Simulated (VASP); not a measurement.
## VASP 6.6.1, PBE single-point calculation, InAs (strained wurtzite)

INCAR

```
LCHARG = .FALSE.
NSW = 0
ISMEAR = -1
NBANDS = 26
EDIFF = 1E-7
LREAL = .FALSE.
GGA = PE
NELM = 120
LWAVE = .FALSE.
SIGMA = 0.02
ISIF = 2
ENCUT = 520
LASPH = .TRUE.
PREC = Accurate
IBRION = -1
```

KPOINTS

```
KPOINTS created by Atomic Simulation Environment
0
Gamma
12 12 4
0 0 0
```

KPOINTS_OPT

```
special points
6
Reciprocal
0.0000000000 0.0000000000 0.0000000000 1
0.5000000000 0.0000000000 0.0000000000 1
0.3333333333 0.3333333333 0.0000000000 1
0.0000000000 0.0000000000 0.5000000000 1
0.5000000000 0.0000000000 0.5000000000 1
0.3333333333 0.3333333333 0.5000000000 1
```

POSCAR

```
In As
 1.0000000000000000
     4.0964559733717616    0.0000000000000000    0.0000000000000000
    -2.0482279866858808    3.5476349384244554    0.0000000000000000
     0.0000000000000000    0.0000000000000000    6.7252117432000000
 In  As
   2   2
Cartesian
  0.0000000000000000  2.3650899589496368  0.0037022299535607
  2.0482279866858808  1.1825449794748184  3.3663081015535607
  0.0000000000000000  2.3650899589496368  2.5182521737464394
  2.0482279866858808  1.1825449794748184  5.8808580453464394
```

VASP ran with the recommended PBE PAW datasets (36 valence electrons in the cell).

Command

```
mpirun -np 1 vasp_std
```

OSZICAR

```
N       E                     dE             d eps       ncg     rms          rms(c)
DAV:   1     0.308633617818E+03    0.30863E+03   -0.16661E+04  2964   0.161E+03
DAV:   2     0.157659426957E+02   -0.29287E+03   -0.28349E+03  2998   0.386E+02
DAV:   3    -0.141094343150E+02   -0.29875E+02   -0.29487E+02  3774   0.137E+02
DAV:   4    -0.152224238799E+02   -0.11130E+01   -0.11101E+01  3586   0.272E+01
DAV:   5    -0.152657598153E+02   -0.43336E-01   -0.43331E-01  4456   0.510E+00    0.812E+00
DAV:   6    -0.146801432104E+02    0.58562E+00   -0.86803E-01  4098   0.146E+01    0.445E+00
DAV:   7    -0.146105987672E+02    0.69544E-01   -0.55109E-01  4566   0.561E+00    0.895E-01
DAV:   8    -0.146085294937E+02    0.20693E-02   -0.66336E-02  4510   0.315E+00    0.592E-01
DAV:   9    -0.146091041859E+02   -0.57469E-03   -0.34267E-03  3844   0.502E-01    0.375E-01
DAV:  10    -0.146097579808E+02   -0.65379E-03   -0.20042E-03  4010   0.683E-01    0.145E-01
DAV:  11    -0.146098964670E+02   -0.13849E-03   -0.76875E-04  3544   0.363E-01    0.449E-02
DAV:  12    -0.146098898036E+02    0.66634E-05   -0.52148E-05  4334   0.615E-02    0.151E-02
DAV:  13    -0.146098936442E+02   -0.38405E-05   -0.11229E-05  3202   0.158E-02    0.550E-03
DAV:  14    -0.146098934846E+02    0.15960E-06   -0.90850E-07  3570   0.542E-03    0.177E-03
DAV:  15    -0.146098934245E+02    0.60094E-07   -0.68185E-08  2358   0.238E-03
   1 F= -.14609893E+02 E0= -.14609893E+02  d E =-.958679E-08
       N       E                     dE             ncg
DAV:   1     0.434134200637E+04   -0.39691E+04      312
DAV:   2     0.264040731327E+04   -0.17009E+04      312
DAV:   3     0.246718772835E+04   -0.17322E+03      388
DAV:   4     0.246098709246E+04   -0.62006E+01      382
DAV:   5     0.246072489200E+04   -0.26220E+00      484
DAV:   6     0.246072130041E+04   -0.35916E-02      424
DAV:   7     0.246072118611E+04   -0.11430E-03      466
DAV:   8     0.246072118332E+04   -0.27948E-05      424
DAV:   9     0.246072118323E+04   -0.85769E-07      328
```

From OUTCAR

```
k-points           NKPTS =     57   k-points in BZ     NKDIM =     57   number of bands    NBANDS=     26

   NELECT =      36.0000    total number of electrons

   dimension x,y,z NGX =    30 NGY =   30 NGZ =   50
   dimension x,y,z NGXF=    60 NGYF=   60 NGZF=  100

  energy-cutoff  :      520.00
  volume of cell :       97.74
      direct lattice vectors                 reciprocal lattice vectors
     4.096455973  0.000000000  0.000000000     0.244113450  0.140938966  0.000000000
    -2.048227987  3.547634938  0.000000000     0.000000000  0.281877932  0.000000000
     0.000000000  0.000000000  6.725211743     0.000000000  0.000000000  0.148694203

 k-points in reciprocal lattice and weights: KPOINTS created by Atomic Simulation Env
   0.00000000  0.00000000  0.00000000       0.002
   0.08333333  0.00000000  0.00000000       0.010
   0.16666667  0.00000000  0.00000000       0.010
   0.25000000 -0.00000000  0.00000000       0.010
   0.33333333  0.00000000  0.00000000       0.010
   0.41666667 -0.00000000  0.00000000       0.010
   0.50000000 -0.00000000  0.00000000       0.005
   0.08333333  0.08333333  0.00000000       0.010
   ...

 E-fermi :   6.1716

 k-point     1 :       0.0000    0.0000    0.0000
  band No.  band energies     occupation
      1      -9.0619      2.00000
      2      -8.8605      2.00000
      3      -8.8506      2.00000
      4      -8.8506      2.00000
      5      -8.8197      2.00000
      6      -8.8197      2.00000
      7      -8.6906      2.00000
      8      -8.6906      2.00000
      9      -8.6551      2.00000
     10      -8.6551      2.00000
     11      -6.8963      2.00000
     12      -4.9888      2.00000
     13      -0.6294      2.00000
     14       4.6432      2.00000
     15       4.6432      2.00000
     16       5.7615      2.00000
     17       5.9134      2.00000
     18       5.9134      2.00000
     19       6.4155      0.00001
     20       6.8614      0.00000
     21       9.6687      0.00000
     22       9.6687      0.00000
     23      10.0307      0.00000
     24      11.4218      0.00000
     25      11.4218      0.00000
     26      13.4171      0.00000

 k-point     2 :       0.0833    0.0000    0.0000
  band No.  band energies     occupation
      1      -9.0668      2.00000
      2      -8.8691      2.00000
      3      -8.8551      2.00000
      4      -8.8464      2.00000
      5      -8.8148      2.00000
      6      -8.8144      2.00000
      7      -8.6926      2.00000
      8      -8.6906      2.00000
      9      -8.6581      2.00000
     10      -8.6542      2.00000
     11      -6.8140      2.00000
     12      -4.9337      2.00000
     13      -0.5834      2.00000
     14       4.0104      2.00000
     15       4.4913      2.00000
     16       4.9754      2.00000
     17       5.6699      2.00000
     18       5.8190      2.00000
     19       7.1846      0.00000
     20       7.4285      0.00000
     21       9.4815      0.00000
     22       9.8268      0.00000
     23      10.2049      0.00000
     24      11.3064      0.00000
     25      11.6869      0.00000
     26      12.9544      0.00000

 k-point     3 :       0.1667    0.0000    0.0000
  band No.  band energies     occupation
      1      -9.0802      2.00000
      2      -8.9123      2.00000
      3      -8.8450      2.00000
      4      -8.8358      2.00000
      5      -8.8011      2.00000
      6      -8.7999      2.00000
      7      -8.6979      2.00000
      8      -8.6893      2.00000
      9      -8.6661      2.00000
     10      -8.6516      2.00000
     11      -6.5771      2.00000
     12      -4.7778      2.00000
     13      -0.4650      2.00000
     14       2.9384      2.00000
     15       3.7957      2.00000
     16       4.1350      2.00000
     17       5.3670      2.00000
     18       5.5638      2.00000
     19       7.8613      0.00000
     20       7.9866      0.00000
     21       9.5742      0.00000
     22      10.1979      0.00000
     23      10.3647      0.00000
     24      11.5178      0.00000
     25      12.1596      0.00000
     26      12.3868      0.00000

 k-point     4 :       0.2500   -0.0000    0.0000
  band No.  band energies     occupation
      1      -9.0984      2.00000
      2      -8.9663      2.00000
      3      -8.8322      2.00000
      4      -8.8234      2.00000
      5      -8.7818      2.00000
      6      -8.7809      2.00000
      7      -8.7049      2.00000
      8      -8.6845      2.00000
      9      -8.6763      2.00000
     10      -8.6478      2.00000
     11      -6.2105      2.00000
     12      -4.5556      2.00000
     13      -0.3539      2.00000
     14       2.0099      2.00000
     15       2.6528      2.00000
     16       3.7350      2.00000
     17       4.8765      2.00000
     18       5.2401      2.00000
     19       7.8428      0.00000
     20       8.2579      0.00000
     21       9.9423      0.00000
     22      10.4350      0.00000
     23      10.5099      0.00000
     24      11.9755      0.00000
     25      12.5255      0.00000
     26      13.0267      0.00000

 k-point     5 :       0.3333    0.0000    0.0000
  band No.  band energies     occupation
      1      -9.1156      2.00000
      2      -9.0163      2.00000
      3      -8.8206      2.00000
      4      -8.8139      2.00000
      5      -8.7629      2.00000
      6      -8.7622      2.00000
      7      -8.7121      2.00000
      8      -8.6855      2.00000
      9      -8.6760      2.00000
     10      -8.6434      2.00000
     11      -5.7551      2.00000
     12      -4.3434      2.00000
     13      -0.4018      2.00000
     14       1.4164      2.00000
     15       1.7495      2.00000
     16       3.3963      2.00000
     17       4.2830      2.00000
     18       4.9471      2.00000
     19       7.6221      0.00000
     20       8.3679      0.00000
     21       9.7603      0.00000
     22      10.6049      0.00000
     23      10.7404      0.00000
     24      12.6798      0.00000
     25      12.9412      0.00000
     26      13.7237      0.00000

 k-point     6 :       0.4167   -0.0000    0.0000
  band No.  band energies     occupation
      1      -9.1269      2.00000
      2      -9.0516      2.00000
      3      -8.8131      2.00000
      4      -8.8089      2.00000
      5      -8.7507      2.00000
      6      -8.7472      2.00000
      7      -8.7181      2.00000
      8      -8.6912      2.00000
      9      -8.6672      2.00000
     10      -8.6394      2.00000
     11      -5.2932      2.00000
     12      -4.2596      2.00000
     13      -0.5521      2.00000
     14       0.7137      2.00000
     15       1.6661      2.00000
     16       3.1748      2.00000
     17       3.7357      2.00000
     18       4.7494      2.00000
     19       7.4708      0.00000
     20       8.3425      0.00000
     21       9.5759      0.00000
     22      10.5864      0.00000
     23      11.2084      0.00000
     24      12.4568      0.00000
     25      13.3902      0.00000
     26      14.4633      0.00000

 k-point     7 :       0.5000   -0.0000    0.0000
  band No.  band energies     occupation
      1      -9.1305      2.00000
      2      -9.0646      2.00000
      3      -8.8107      2.00000
      4      -8.8075      2.00000
      5      -8.7464      2.00000
      6      -8.7410      2.00000
      7      -8.7210      2.00000
      8      -8.6930      2.00000
      9      -8.6635      2.00000
     10      -8.6378      2.00000
     11      -5.0500      2.00000
     12      -4.2938      2.00000
     13      -0.5832      2.00000
     14       0.3668      2.00000
     15       1.7648      2.00000
     16       3.0982      2.00000
     17       3.4844      2.00000
     18       4.6801      2.00000
     19       7.4175      0.00000
     20       8.3190      0.00000
     21       9.5079      0.00000
     22      10.5687      0.00000
     23      11.8186      0.00000
     24      11.8580      0.00000
     25      13.5596      0.00000
     26      14.3859      0.00000

 k-point     8 :       0.0833    0.0833    0.0000
  band No.  band energies     occupation
      1      -9.0759      2.00000
      2      -8.8989      2.00000
      3      -8.8480      2.00000
      4      -8.8391      2.00000
      5      -8.8059      2.00000
      6      -8.8045      2.00000
      7      -8.6956      2.00000
      8      -8.6906      2.00000
      9      -8.6630      2.00000
     10      -8.6529      2.00000
     11      -6.6545      2.00000
     12      -4.8280      2.00000
     13      -0.5006      2.00000
     14       3.2742      2.00000
     15       3.9687      2.00000
     16       4.3371      2.00000
     17       5.4783      2.00000
     18       5.5753      2.00000
     19       7.7650      0.00000
     20       8.0483      0.00000
     21       9.2852      0.00000
     22      10.0903      0.00000
     23      10.4831      0.00000
     24      11.2100      0.00000
     25      12.1501      0.00000
     26      12.6211      0.00000

 ...

  Total        8.8447465      8.8447465      9.1594432     -0.0000000      0.0000000     -0.0000000
  in kB      144.9915839    144.9915839    150.1503949     -0.0000000      0.0000000     -0.0000000
  external PRESSURE =     146.7111876 kB  Pullay stress =       0.0000000 kB

 POSITION                                       TOTAL-FORCE (eV/Angst)
 -----------------------------------------------------------------------------------
      0.00000      2.36509      0.00370        -0.000000      0.000000     -0.003350
      2.04823      1.18254      3.36631         0.000000     -0.000000     -0.003350
      0.00000      2.36509      2.51825        -0.000000      0.000000      0.003350
      2.04823      1.18254      5.88086         0.000000      0.000000      0.003350
 -----------------------------------------------------------------------------------
    total drift:                               -0.000000     -0.000000      0.000043

  FREE ENERGIE OF THE ION-ELECTRON SYSTEM (eV)
  ---------------------------------------------------
  free  energy   TOTEN  =       -14.6098934245 eV

  energy  without entropy=      -14.6098934149  energy(sigma->0) =      -14.60989342
```

```json
{
  "gap between bands v and c": "0.50 eV",
  "least direct gap": "0.50 eV",
  "pressure": "14.7 GPa"
}
```

Band v is the last that the valence electrons fill when counted band by band, and c is the next.

The run took about 2.5 min on one core of a shared host (Intel Xeon Platinum 8488C) and held 0.35 GiB at most.
